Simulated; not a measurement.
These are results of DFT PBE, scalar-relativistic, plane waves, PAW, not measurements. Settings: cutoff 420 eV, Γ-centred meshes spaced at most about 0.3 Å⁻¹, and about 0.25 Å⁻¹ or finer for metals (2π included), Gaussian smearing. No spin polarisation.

The zero of energy is the elements' standard structures at the same level (O₂ as a molecule); no fitted shifts are applied.

Temperature and zero-point effects are left out. Larger cells and other orderings weren't all tried, so the list isn't exhaustive. An odd number of electrons in the primitive cell allows no gap without spin; a larger cell or a magnetic state could open one.

A search for In₃GeO₂ gave 6 distinct relaxed structures. Coordination counts O atoms around Ge and In (those within 1.25 times the shortest such distance or 1.15 times the sum of covalent radii; a plus sign parts nearer from farther groups; the shortest distance is added where it is long for a bond; a slash parts the counts of unlike sites). Cells relaxed within their symmetry can be saddle points.

Task: What is the best candidate for In₃GeO₂?

Result: The one with space group Cmmm (No. 65), reached from: LaAl2Cu3 type (Cmmm). It has a = 5.693 Å, b = 14.132 Å, c = 3.097 Å, 20.8 Å³/atom, no gap on the mesh. In on a site of symmetry m2m has 4 O at 2.25 Å and 1 Ge at 2.73 Å; In on a site of symmetry mmm has 2 In at 3.10 Å and 4 Ge at 3.24 Å; Ge has 2 In at 2.73 Å, 2 Ge at 3.10 Å and 4 In at 3.24 Å; O is surrounded by 4 In at 2.25 Å. Its energy over the elements is −0.55 eV/atom. A negative formation energy is needed for stability but isn't enough: competing phases decide. An observed structure of this formula, if there is one, may be missing.

```cif
data_structure
_symmetry_space_group_name_H-M 'P 1'
_symmetry_Int_Tables_number 1
_cell_length_a 7.6176
_cell_length_b 7.6176
_cell_length_c 3.0967
_cell_angle_alpha 90.000
_cell_angle_beta 90.000
_cell_angle_gamma 136.117
_cell_volume 124.56
loop_
_atom_site_label
_atom_site_type_symbol
_atom_site_fract_x
_atom_site_fract_y
_atom_site_fract_z
_atom_site_occupancy
In1 In 0.80661 0.19339 0.00000 1
In2 In 0.19339 0.80661 0.00000 1
In3 In 0.50000 0.50000 0.50000 1
Ge1 Ge 0.00000 0.00000 0.00000 1
O1 O 0.50000 0.00000 0.50000 1
O2 O 0.00000 0.50000 0.50000 1
```

Task: How much higher is the P4mm structure with 30.9 Å³/atom and coordination In 1+1/2, Ge 1 (reached from: random cell)?

Result: 249 meV/atom. It has no gap on its mesh.

Task: How much higher is the P4/mmm structure with 29.7 Å³/atom and coordination In 4/4 from 3.8 Å, Ge 4 from 2.2 Å (reached from: random cell)?

Result: 0.41 eV/atom. It has no gap on its mesh.
